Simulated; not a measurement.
# Dielectric response of CaO (001) films, part 2 of 3

Wanted: ε of rocksalt CaO (001) by finite fields on slabs, and the band edges against the vacuum where run.

Plane-wave DFT, PBE, built-in PAW (the session's first sound run).

So far, gap on the k-mesh (eV): step 2 (relaxation, 6 atoms, units 3) 2.82; step 11 (single point on the relaxed film, 8 atoms, units 4) 2.89; step 12 (single point, 8 atoms, units 4, field 0.05 V/Å) 2.80; step 13 (single point, 8 atoms, units 4, field -0.05 V/Å) 2.80; step 15 (relaxation, 10 atoms, units 5) 2.94.

### 16. The relaxed film, single point, 10 atoms, units 5

Input file input.yaml:

```yaml
crystal:
  lattice:
    - [3.40118362, 0.0, 0.0]
    - [0.0, 3.40118362, 0.0]
    - [0.0, 0.0, 27.62]
  atoms:
    - { symbol: Ca, position: [0.5, 0.5, 0.3259543788] }
    - { symbol: O, position: [0.0, 0.0, 0.3265944806] }
    - { symbol: Ca, position: [0.0, 0.0, 0.4122506499] }
    - { symbol: O, position: [0.5, 0.5, 0.4119440508] }
    - { symbol: Ca, position: [0.5, 0.5, 0.5000000008] }
    - { symbol: O, position: [0.0, 0.0, 0.4999999982] }
    - { symbol: Ca, position: [0.0, 0.0, 0.5877493524] }
    - { symbol: O, position: [0.5, 0.5, 0.5880559468] }
    - { symbol: Ca, position: [0.5, 0.5, 0.6740456234] }
    - { symbol: O, position: [0.0, 0.0, 0.6734055182] }
kpoints:
  mp_grid: { grid: [8, 8, 1] }
hamiltonian:
  xc: pbe
scf:
  occupations: { method: fixed }
  convergence: { dr2_threshold: 1.0e-09 }
efield:
  axis: 3
  dipole_correction: true
  ramp_position: 0.97
  ramp_width: 0.06
output:
  eigenvalues: true
  write_potential: true
  write_density: true
  volumetric_format: npy
```

Command:

```console
$ dft run input.yaml --threads 4 --pin off --max-ram 16384MiB --backend cpu --events-out ev --progress --plain --runs-dir out
```

Run time: 6.2 s. Hardware: 4 threads of Arm Neoverse V2, shared host; peak memory 0.74 GiB; 24 s of CPU time.

The gap is 2.94 eV, with the valence edge 4.05 eV and the conduction edge 1.11 eV under the upper vacuum level.

### 17. Single point, 10 atoms, units 5, field 0.05 V/Å

input.yaml, as its differences from that of step 16:

```diff
@@ -22,3 +22,3 @@
   occupations: { method: fixed }
-  convergence: { dr2_threshold: 1.0e-09 }
+  convergence: { dr2_threshold: 1.0e-10 }
 efield:
@@ -28,4 +28,4 @@
   ramp_width: 0.06
+  amplitude: 0.05
 output:
-  eigenvalues: true
   write_potential: true
```

Elapsed: 7.6 s, on 4 threads; peak memory 0.73 GiB.

The dipole is 0.0315 e·Å, and the gap on the mesh 2.796 eV.

### 18. Single point, 10 atoms, units 5, field -0.05 V/Å

input.yaml, as its differences from that of step 17:

```diff
@@ -28,3 +28,3 @@
   ramp_width: 0.06
-  amplitude: 0.05
+  amplitude: -0.05
 output:
```

Elapsed: 7.6 s, on 4 threads; peak memory 0.73 GiB.

The dipole is -0.0315 e·Å, and the gap on the mesh 2.796 eV.

### 19. Response with the atoms held, 10 atoms, units 5

This step: plane-wave DFT, PBE, built-in PAW; response to a field along the normal, atoms held.

Local field over the applied field, running mean. From the potentials at -0.05 and 0.05 V/Å; running mean over 2.405 Å, taken twice. Table of local field over applied field by z:

z (Å), local field over applied field and a bar from the least value:
```
      4.5      0.991 ##############################
      5.0      0.979 ##############################
      5.5      0.954 #############################
      6.0      0.905 ###########################
      6.5      0.826 ########################
      7.0      0.716 ###################
      7.5      0.584 ##############
      8.0      0.452 #########
      8.5      0.343 #####
      9.0      0.270 ##
      9.5      0.231 
     10.0      0.224 
     10.5      0.231 
     11.0      0.240 #
     11.5      0.249 #
     12.0      0.257 #
     12.5      0.261 #
     13.0      0.263 ##
     13.5      0.263 ##
     14.0      0.263 ##
     14.5      0.263 ##
     15.0      0.262 #
     15.5      0.258 #
     16.0      0.251 #
     16.5      0.243 #
     17.0      0.233 
     17.5      0.225 
     18.0      0.227 
     18.5      0.257 #
     19.0      0.322 ####
     19.5      0.423 ########
     20.0      0.551 #############
     20.5      0.685 ##################
     21.0      0.803 #######################
     21.5      0.889 ##########################
     22.0      0.945 ############################
     22.5      0.974 #############################
     23.0      0.989 ##############################
```

The induced dipole is that of a conductor 9.86 Å thick.

### 20. Field on, atoms free, 10 atoms, units 5, field 0.05 V/Å

This step: plane-wave DFT, PBE, built-in PAW.

The same pair of relaxations in the field for this thickness.

input.yaml, as its differences from that of step 18:

```diff
@@ -28,3 +28,6 @@
   ramp_width: 0.06
-  amplitude: -0.05
+  amplitude: 0.05
+relax:
+  f_tol: 0.0006
+  max_steps: 70
 output:
```

Run time: 17 s. Hardware: 4 threads; peak memory 0.69 GiB.

No atom moved by 0.005 Å in the relaxation.

The relaxation took 4 steps and lowered the energy by 2.0e-4 eV; the largest force on the free atoms ends at 3.1e-4 eV/Å.

The dipole is 0.0394 e·Å, and the gap on the mesh 2.895 eV.

### 21. Field on, atoms free, 10 atoms, units 5, field -0.05 V/Å

input.yaml, as its differences from that of step 20:

```diff
@@ -28,3 +28,3 @@
   ramp_width: 0.06
-  amplitude: 0.05
+  amplitude: -0.05
 relax:
```

Wall time 17 s (4 threads); peak memory 0.68 GiB.

No atom moved by 0.005 Å in the relaxation.

The relaxation took 4 steps and lowered the energy by 2.0e-4 eV; the largest force on the free atoms ends at 3.1e-4 eV/Å.

The dipole is -0.0394 e·Å, and the gap on the mesh 2.895 eV.

### 22. Response with the atoms relaxed, 10 atoms, units 5

This step: plane-wave DFT, PBE, built-in PAW; response to a field along the normal, atoms relaxed.

Local field over the applied field, running mean. From the potentials at -0.05 and 0.05 V/Å; running mean over 2.405 Å, taken twice. The local field over applied field by z:

```csv
z (Å),local field over applied field
4.5,0.992
5.0,0.983
5.5,0.962
6.0,0.922
6.5,0.832
7.0,0.690
7.5,0.505
8.0,0.310
8.5,0.141
9.0,0.0371
9.5,-0.00995
10.0,5.5e-4
10.5,0.0317
11.0,0.0597
11.5,0.0736
12.0,0.0804
12.5,0.0714
13.0,0.0564
13.5,0.0476
14.0,0.0470
14.5,0.0531
15.0,0.0679
15.5,0.0802
16.0,0.0760
16.5,0.0638
17.0,0.0398
17.5,0.00774
18.0,-0.0129
18.5,0.0208
19.0,0.110
19.5,0.266
20.0,0.457
20.5,0.649
21.0,0.802
21.5,0.905
22.0,0.955
22.5,0.979
23.0,0.991
```

The induced dipole is that of a conductor 12.33 Å thick.

### 23. Relaxation, 12 atoms, units 6

This step: plane-wave DFT, PBE, built-in PAW.

System of this step: CaO (001), 6 units. The cell holds 12 atoms: 6 Ca and 6 O. Its edges and angles: a = 3.401 Å, b = 3.401 Å, c = 30.025 Å, α = 90.0°, β = 90.0°, γ = 90.0°. It derives from CaO (rocksalt CaO). Vacuum lies along c.

Input file input.yaml:

```yaml
crystal:
  lattice:
    - [3.40118362, 0.0, 0.0]
    - [0.0, 3.40118362, 0.0]
    - [0.0, 0.0, 30.025]
  atoms:
    - { symbol: Ca, position: [0.5, 0.5, 0.2997502082] }
    - { symbol: O, position: [0.0, 0.0, 0.2997502082] }
    - { symbol: Ca, position: [0.0, 0.0, 0.3798501249] }
    - { symbol: O, position: [0.5, 0.5, 0.3798501249] }
    - { symbol: Ca, position: [0.5, 0.5, 0.4599500416] }
    - { symbol: O, position: [0.0, 0.0, 0.4599500416] }
    - { symbol: Ca, position: [0.0, 0.0, 0.5400499584] }
    - { symbol: O, position: [0.5, 0.5, 0.5400499584] }
    - { symbol: Ca, position: [0.5, 0.5, 0.6201498751] }
    - { symbol: O, position: [0.0, 0.0, 0.6201498751] }
    - { symbol: Ca, position: [0.0, 0.0, 0.7002497918] }
    - { symbol: O, position: [0.5, 0.5, 0.7002497918] }
kpoints:
  mp_grid: { grid: [8, 8, 1] }
hamiltonian:
  xc: pbe
scf:
  occupations: { method: fixed }
  convergence: { dr2_threshold: 1.0e-09 }
efield:
  axis: 3
  dipole_correction: true
  ramp_position: 0.97
  ramp_width: 0.06
relax:
  f_tol: 0.003
  max_steps: 100
output:
  write_potential: true
  write_density: true
  volumetric_format: npy
```

Elapsed: 23 s, on 4 threads; peak memory 0.79 GiB; 91 s of CPU time.

Relaxation path:

```csv
step,energy less that of the first step (eV),largest force component (eV/Å)
1,0.0000,0.1718
2,-0.0030,0.2058
3,-0.0105,0.0522
4,-0.0109,0.0027
```

Forces are held to the 8 operations that the program found; a distortion that breaks them can't arise in this run.

The atoms that moved most (Å):

```csv
atom,dx,dy,dz,length
O4,0.000,0.000,-0.036,0.036
O10,0.000,0.000,0.036,0.036
Ca9,0.000,0.000,0.027,0.027
Ca3,0.000,0.000,-0.027,0.027
O12,0.000,0.000,-0.013,0.013
O2,0.000,0.000,0.013,0.013
Ca7,0.000,0.000,0.008,0.008
Ca5,0.000,0.000,-0.008,0.008
```

The relaxation took 4 steps and lowered the energy by 0.011 eV; the largest force on the free atoms ends at 0.0027 eV/Å.

The gap is 2.96 eV, with the valence edge 4.05 eV and the conduction edge 1.09 eV under the upper vacuum level.

### 24. Single point on the relaxed film, 12 atoms, units 6

input.yaml, the sections that differ from step 23:

```yaml
crystal:
  lattice:
    - [3.40118362, 0.0, 0.0]
    - [0.0, 3.40118362, 0.0]
    - [0.0, 0.0, 30.025]
  atoms:
    - { symbol: Ca, position: [0.5, 0.5, 0.2995729436] }
    - { symbol: O, position: [0.0, 0.0, 0.3001748948] }
    - { symbol: Ca, position: [0.0, 0.0, 0.3789631896] }
    - { symbol: O, position: [0.5, 0.5, 0.3786480802] }
    - { symbol: Ca, position: [0.5, 0.5, 0.4596730849] }
    - { symbol: O, position: [0.0, 0.0, 0.459802756] }
    - { symbol: Ca, position: [0.0, 0.0, 0.5403269168] }
    - { symbol: O, position: [0.5, 0.5, 0.5401972446] }
    - { symbol: Ca, position: [0.5, 0.5, 0.6210368108] }
    - { symbol: O, position: [0.0, 0.0, 0.6213519189] }
    - { symbol: Ca, position: [0.0, 0.0, 0.7004270561] }
    - { symbol: O, position: [0.5, 0.5, 0.6998251036] }
output:
  eigenvalues: true
  write_potential: true
  write_density: true
  volumetric_format: npy
# kpoints, hamiltonian, scf, efield: as in step 23
# relax: removed
```

Run time: 8.5 s. Hardware: 4 threads; peak memory 0.87 GiB; 33 s of CPU time.

The gap is 2.96 eV, with the valence edge 4.05 eV and the conduction edge 1.09 eV under the upper vacuum level.

### 25. Single point, 12 atoms, units 6, field 0.05 V/Å

input.yaml, as its differences from that of step 24:

```diff
@@ -24,3 +24,3 @@
   occupations: { method: fixed }
-  convergence: { dr2_threshold: 1.0e-09 }
+  convergence: { dr2_threshold: 1.0e-10 }
 efield:
@@ -30,4 +30,4 @@
   ramp_width: 0.06
+  amplitude: 0.05
 output:
-  eigenvalues: true
   write_potential: true
```

It took 11 s on 4 threads; peak memory 0.85 GiB; 42 s of CPU time.

The dipole is 0.0372 e·Å, and the gap on the mesh 2.768 eV.

### 26. Single point, 12 atoms, units 6, field -0.05 V/Å

input.yaml, as its differences from that of step 25:

```diff
@@ -30,3 +30,3 @@
   ramp_width: 0.06
-  amplitude: 0.05
+  amplitude: -0.05
 output:
```

The job ended after 11 s (4 threads; peak memory 0.85 GiB).

The dipole is -0.0372 e·Å, and the gap on the mesh 2.768 eV.

### 27. Response with the atoms held, 12 atoms, units 6

This step: plane-wave DFT, PBE, built-in PAW; response to a field along the normal, atoms held.

Local field over the applied field, running mean. From the potentials at -0.05 and 0.05 V/Å; running mean over 2.405 Å, taken twice. Table of local field over applied field by z:

```csv
z (Å),local field over applied field
5,0.979
6,0.905
7,0.714
8,0.450
9,0.269
10,0.224
11,0.241
12,0.258
13,0.264
14,0.263
15,0.262
16,0.263
17,0.264
18,0.259
19,0.241
20,0.224
21,0.266
22,0.444
23,0.708
24,0.901
25,0.978
```

The induced dipole is that of a conductor 11.64 Å thick.

### 28. Relaxation, 16 atoms, units 8

This step: plane-wave DFT, PBE, built-in PAW.

System of this step: CaO (001), 8 units. The cell holds 16 atoms: 8 Ca and 8 O. Its edges and angles: a = 3.401 Å, b = 3.401 Å, c = 34.835 Å, α = 90.0°, β = 90.0°, γ = 90.0°. It derives from CaO (rocksalt CaO). Vacuum lies along c.

Input file input.yaml:

```yaml
crystal:
  lattice:
    - [3.40118362, 0.0, 0.0]
    - [0.0, 3.40118362, 0.0]
    - [0.0, 0.0, 34.835]
  atoms:
    - { symbol: Ca, position: [0.5, 0.5, 0.258360844] }
    - { symbol: O, position: [0.0, 0.0, 0.258360844] }
    - { symbol: Ca, position: [0.0, 0.0, 0.3274006028] }
    - { symbol: O, position: [0.5, 0.5, 0.3274006028] }
    - { symbol: Ca, position: [0.5, 0.5, 0.3964403617] }
    - { symbol: O, position: [0.0, 0.0, 0.3964403617] }
    - { symbol: Ca, position: [0.0, 0.0, 0.4654801206] }
    - { symbol: O, position: [0.5, 0.5, 0.4654801206] }
    - { symbol: Ca, position: [0.5, 0.5, 0.5345198794] }
    - { symbol: O, position: [0.0, 0.0, 0.5345198794] }
    - { symbol: Ca, position: [0.0, 0.0, 0.6035596383] }
    - { symbol: O, position: [0.5, 0.5, 0.6035596383] }
    - { symbol: Ca, position: [0.5, 0.5, 0.6725993972] }
    - { symbol: O, position: [0.0, 0.0, 0.6725993972] }
    - { symbol: Ca, position: [0.0, 0.0, 0.741639156] }
    - { symbol: O, position: [0.5, 0.5, 0.741639156] }
kpoints:
  mp_grid: { grid: [8, 8, 1] }
hamiltonian:
  xc: pbe
scf:
  occupations: { method: fixed }
  convergence: { dr2_threshold: 1.0e-09 }
efield:
  axis: 3
  dipole_correction: true
  ramp_position: 0.97
  ramp_width: 0.06
relax:
  f_tol: 0.003
  max_steps: 100
output:
  write_potential: true
  write_density: true
  volumetric_format: npy
```

Run time: 38 s. Hardware: 4 threads; peak memory 1 GiB.

The relaxation took 4 steps and lowered the energy by 0.012 eV; the largest force on the free atoms ends at 0.0019 eV/Å.

The gap is 2.98 eV, with the valence edge 4.06 eV and the conduction edge 1.08 eV under the upper vacuum level.

### 29. Single point on the relaxed film, 16 atoms, units 8

Input file input.yaml:

```yaml
crystal:
  lattice:
    - [3.40118362, 0.0, 0.0]
    - [0.0, 3.40118362, 0.0]
    - [0.0, 0.0, 34.835]
  atoms:
    - { symbol: Ca, position: [0.5, 0.5, 0.2577318775] }
    - { symbol: O, position: [0.0, 0.0, 0.2582490232] }
    - { symbol: Ca, position: [0.0, 0.0, 0.3261590722] }
    - { symbol: O, position: [0.5, 0.5, 0.3258943867] }
    - { symbol: Ca, position: [0.5, 0.5, 0.3957303977] }
    - { symbol: O, position: [0.0, 0.0, 0.3958232931] }
    - { symbol: Ca, position: [0.0, 0.0, 0.4652482614] }
    - { symbol: O, position: [0.5, 0.5, 0.4652199283] }
    - { symbol: Ca, position: [0.5, 0.5, 0.5347517384] }
    - { symbol: O, position: [0.0, 0.0, 0.534780072] }
    - { symbol: Ca, position: [0.0, 0.0, 0.6042696021] }
    - { symbol: O, position: [0.5, 0.5, 0.6041767073] }
    - { symbol: Ca, position: [0.5, 0.5, 0.6738409276] }
    - { symbol: O, position: [0.0, 0.0, 0.6741056135] }
    - { symbol: Ca, position: [0.0, 0.0, 0.7422681223] }
    - { symbol: O, position: [0.5, 0.5, 0.7417509768] }
kpoints:
  mp_grid: { grid: [8, 8, 1] }
hamiltonian:
  xc: pbe
scf:
  occupations: { method: fixed }
  convergence: { dr2_threshold: 1.0e-09 }
efield:
  axis: 3
  dipole_correction: true
  ramp_position: 0.97
  ramp_width: 0.06
output:
  eigenvalues: true
  write_potential: true
  write_density: true
  volumetric_format: npy
```

It took 16 s on 4 threads; peak memory 1.1 GiB; 62 s of CPU time.

The gap is 2.98 eV, with the valence edge 4.06 eV and the conduction edge 1.08 eV under the upper vacuum level.

### 30. Atoms held, 16 atoms, units 8, field 0.05 V/Å

input.yaml, as its differences from that of step 29:

```diff
@@ -28,3 +28,3 @@
   occupations: { method: fixed }
-  convergence: { dr2_threshold: 1.0e-09 }
+  convergence: { dr2_threshold: 1.0e-10 }
 efield:
@@ -34,4 +34,4 @@
   ramp_width: 0.06
+  amplitude: 0.05
 output:
-  eigenvalues: true
   write_potential: true
```

Wall time 19 s (4 threads); peak memory 1.1 GiB.

The dipole is 0.0486 e·Å, and the gap on the mesh 2.706 eV.

### 31. Atoms held, 16 atoms, units 8, field -0.05 V/Å

input.yaml, as its differences from that of step 30:

```diff
@@ -34,3 +34,3 @@
   ramp_width: 0.06
-  amplitude: 0.05
+  amplitude: -0.05
 output:
```

Elapsed: 19 s, on 4 threads; peak memory 1.1 GiB.

The dipole is -0.0486 e·Å, and the gap on the mesh 2.706 eV.

### 32. Response with the atoms held, 16 atoms, units 8

This step: plane-wave DFT, PBE, built-in PAW; response to a field along the normal, atoms held.

Local field over the applied field, running mean. From the potentials at -0.05 and 0.05 V/Å; running mean over 2.405 Å, taken twice. Table of local field over applied field by z:

```csv
z (Å),local field over applied field
5,0.978
6,0.902
7,0.710
8,0.446
9,0.267
10,0.224
11,0.241
12,0.258
13,0.264
14,0.263
15,0.263
16,0.263
17,0.264
18,0.264
19,0.263
20,0.263
21,0.264
22,0.264
23,0.256
24,0.238
25,0.224
26,0.287
27,0.487
28,0.750
29,0.922
30,0.983
```

The induced dipole is that of a conductor 15.20 Å thick.

### 33. Field on, atoms free, 16 atoms, units 8, field 0.05 V/Å

This step: plane-wave DFT, PBE, built-in PAW.

input.yaml, as its differences from that of step 31:

```diff
@@ -34,3 +34,6 @@
   ramp_width: 0.06
-  amplitude: -0.05
+  amplitude: 0.05
+relax:
+  f_tol: 0.0006
+  max_steps: 70
 output:
```

It took 46 s on 4 threads; peak memory 1 GiB.

The relaxation took 5 steps and lowered the energy by 3.2e-4 eV; the largest force on the free atoms ends at 6.6e-5 eV/Å.

The dipole is 0.0614 e·Å, and the gap on the mesh 2.887 eV.

### 34. Field on, atoms free, 16 atoms, units 8, field -0.05 V/Å

input.yaml, as its differences from that of step 33:

```diff
@@ -34,3 +34,3 @@
   ramp_width: 0.06
-  amplitude: 0.05
+  amplitude: -0.05
 relax:
```

The job ended after 46 s (4 threads; peak memory 1 GiB).

The relaxation took 5 steps and lowered the energy by 3.2e-4 eV; the largest force on the free atoms ends at 6.6e-5 eV/Å.

The dipole is -0.0614 e·Å, and the gap on the mesh 2.887 eV.

### 35. Response with the atoms relaxed, 16 atoms, units 8

This step: plane-wave DFT, PBE, built-in PAW; response to a field along the normal, atoms relaxed.

Local field over the applied field, running mean. From the potentials at -0.05 and 0.05 V/Å; running mean over 2.405 Å, taken twice. Local field over applied field against z:

z (Å), local field over applied field and a bar from the least value:
```
        5      0.982 ##############################
        6      0.919 ############################
        7      0.682 #####################
        8      0.301 #########
        9      0.032 #
       10      0.000 
       11      0.057 ##
       12      0.080 ###
       13      0.063 ##
       14      0.051 ##
       15      0.053 ##
       16      0.058 ##
       17      0.059 ##
       18      0.059 ##
       19      0.057 ##
       20      0.052 ##
       21      0.052 ##
       22      0.067 ##
       23      0.078 ###
       24      0.050 ##
       25     -0.009 
       26      0.059 ##
       27      0.364 ###########
       28      0.735 ######################
       29      0.937 #############################
       30      0.986 ##############################
```

The induced dipole is that of a conductor 19.19 Å thick.

(Part 2 of 3 ends here.)

[Long decimals in the printed logs are rounded to 6 places.]

[Logs are printed without paths, hosts, clocks, repeated set-up lines and the standing remarks that a program may print on its own settings, such as how far it seeks lower states.]

[Hosts, paths, dates, database ids (printed as entryN), source tags and the programs' standing remarks are cut or masked in the printed files.]

[Maps of the electrostatic potential energy from the program leave out the sawtooth potential of an applied field or a dipole correction, so their vacuum need not be flat; planar profiles and work functions include it.]
